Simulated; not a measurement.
A single-point calculation of a 6-atom cell of ZrTiO₄ built on the anatase structure (relaxed group I-4m2) with a plane-wave code, at the level r2SCAN. Cell and atoms come from a relaxation with r2SCAN.

Input (YAML):
```yaml
crystal:
  lattice:
    - [-1.9477157916, 1.9477157916, 5.0857033498]
    - [1.9477157916, -1.9477157916, 5.0857033498]
    - [1.9477157916, 1.9477157916, -5.0857033498]
  atoms:
    - { symbol: Ti, position: [0.0, 0.0, 0.0] }
    - { symbol: Zr, position: [0.75, 0.25, 0.5] }
    - { symbol: O, position: [0.9640387757, 0.4640387757, 0.5] }
    - { symbol: O, position: [0.1934728594, 0.1934728594, 0.0] }
    - { symbol: O, position: [0.5359612243, 0.0359612243, 0.5] }
    - { symbol: O, position: [0.8065271406, 0.8065271406, 0.0] }
kpoints:
  mp_grid: { grid: [10, 10, 10] }
  band_path:
    path:
      - [0.0, 0.0, 0.0]
      - [0.0, 0.0, 0.5]
      - [0.25, 0.25, 0.25]
      - [0.0, 0.5, 0.0]
      - [0.5, 0.5, -0.5]
      - [0.2866681612, 0.7133318388, -0.2866681612]
      - [-0.2866681612, 0.2866681612, 0.2866681612]
      - [-0.0733363223, 0.0733363223, 0.5]
      - [0.5, 0.5, -0.0733363223]
    npoints: 1
hamiltonian:
  xc: r2scan
scf:
  occupations: { method: fixed }
  n_extra_bands: 5
output:
  forces: true
  stress: true
  eigenvalues: true
```

Command: `dft run input.yaml --threads 4 --pin off --max-ram 6451MiB --backend cpu --events-out ev --progress --plain --runs-dir out`. Wall time 15 s on 4 threads of Arm Neoverse V2 (shared host); peak host memory 0.65 GiB.

Abridged output:
```
scf.n_extra_bands = 5 over 24 filled bands (N_el = 48.0): the run solves 29 bands
Functional definition: r2SCAN
Crystal: 6 atoms, lattice volume = 77.172 Å³
Basis set: ecut = 500 eV, 1971 PW (Γ), FFT grids on a1+a3, a2+a3, a3
Symmetry: 8 space group operations
Space group: I-4m2 (ITA 119)
k-points: 102 of 1000 (time reversal used)
preconditioner: auto → Resta (q_TF=auto, 2.521 Å⁻¹)  ε∞=4.4  [insulator: Δε(μ)=3.138 eV  ℏωp=26.1 eV]
Free energy (F): -8984.223640 eV
Fermi energy:    7.084184 eV
--- Forces (eV/Å), atoms counted from 1 ---
  atom   1  Ti      0.00000      0.00000      0.00000
  atom   2  Zr      0.00000      0.00000      0.00000
  atom   3  O       0.00000      0.00000      0.00110
  atom   4  O       0.00000      0.00000      0.00149
  atom   5  O       0.00000      0.00000    -0.00110
  atom   6  O       0.00000      0.00000    -0.00149
--- Stress (GPa, compression-positive) ---
        0.006456       0.000000       0.000000
        0.000000       0.006456       0.000000
        0.000000       0.000000       0.014977
  P = ⅓ Tr σ = 0.0093 GPa (0.093 kbar)
--- Band table (eV; the first three rows and the last of 102) ---
  k-point 0: bands = […, 5.1766, 6.0301, 6.0382, 6.0382, 6.5957, 6.5957, 9.7011, 11.0620, 11.0620, 11.6937, …]
  k-point 1: bands = […, 5.3024, 5.8213, 5.8252, 6.1069, 6.2246, 6.6612, 10.0005, 10.8054, 10.8861, 11.9891, …]
  k-point 2: bands = […, 5.1293, 5.3259, 5.4301, 5.5944, 6.2812, 6.8091, 10.4467, 10.6127, 10.8427, 12.4974, …]
  k-point 101: bands = […, 5.3445, 5.8232, 5.8232, 5.9267, 6.8483, 6.8483, 9.7746, 11.0332, 11.0332, 11.5792, …]
```

The rows of the band table are 0: (0, 0, 0) = Γ, 1: (0, 0, 0.100), 2: (0, 0, 0.200), 101: (-1/2, -1/2, -1/2) = M.

Levels at the listed points, from bands.tsv (eV from the Fermi energy, bands near the gap, counted from 0):
```tsv
# k_distance	band_19	band_20	band_21	band_22	band_23	band_24	band_25	band_26	band_27
# fermi_ev = 7.084184
# [0, 0, 0] at k_distance = 0.000000
# [0, 0, 0.5] at k_distance = 1.140537
# [0.25, 0.25, 0.25] at k_distance = 1.449402
# [0, 0.5, 0] at k_distance = 2.255883
# [0.5, 0.5, -0.5] at k_distance = 3.119486
# [0.2866681612, 0.7133318388, -0.2866681612] at k_distance = 3.807678
# [-0.2866681612, 0.2866681612, 0.2866681612] at k_distance = 4.469161
# [-0.0733363223, 0.0733363223, 0.5] at k_distance = 5.157354
# [0.5, 0.5, -0.0733363223] at k_distance = 5.818837
# levels_relative_to = fermi_ev
0.000	-1.054	-1.046	-1.046	-0.488	-0.488	2.617	3.978	3.978	4.610
1.141	-2.366	-2.149	-2.130	-0.625	0.000	3.686	3.981	4.452	5.346
1.449	-2.741	-1.963	-1.367	-1.020	-0.064	3.807	3.877	4.558	4.953
2.256	-1.940	-1.744	-1.084	-0.894	-0.822	3.652	3.871	4.054	4.955
3.119	-1.261	-1.261	-1.157	-0.236	-0.236	2.690	3.949	3.949	4.495
3.808	-1.754	-1.402	-1.190	-0.870	-0.853	3.647	3.831	4.006	5.009
4.469	-1.754	-1.402	-1.190	-0.870	-0.853	3.647	3.831	4.006	5.009
5.157	-2.631	-2.068	-1.840	-0.632	-0.037	3.646	3.931	4.413	5.342
5.819	-2.631	-2.068	-1.840	-0.632	-0.037	3.646	3.931	4.413	5.342
```
In order the rows are Γ, X, P, N, M, S, S₀, R, G.

r2SCAN gives an indirect gap of 2.62 eV, from X to Γ; the least direct gap is 2.93 eV at M. The gap is the least over the mesh and the extra points. The mean stress is close to zero (0.01 GPa).

All values are calculated for a non-magnetic cell, which may be hypothetical.
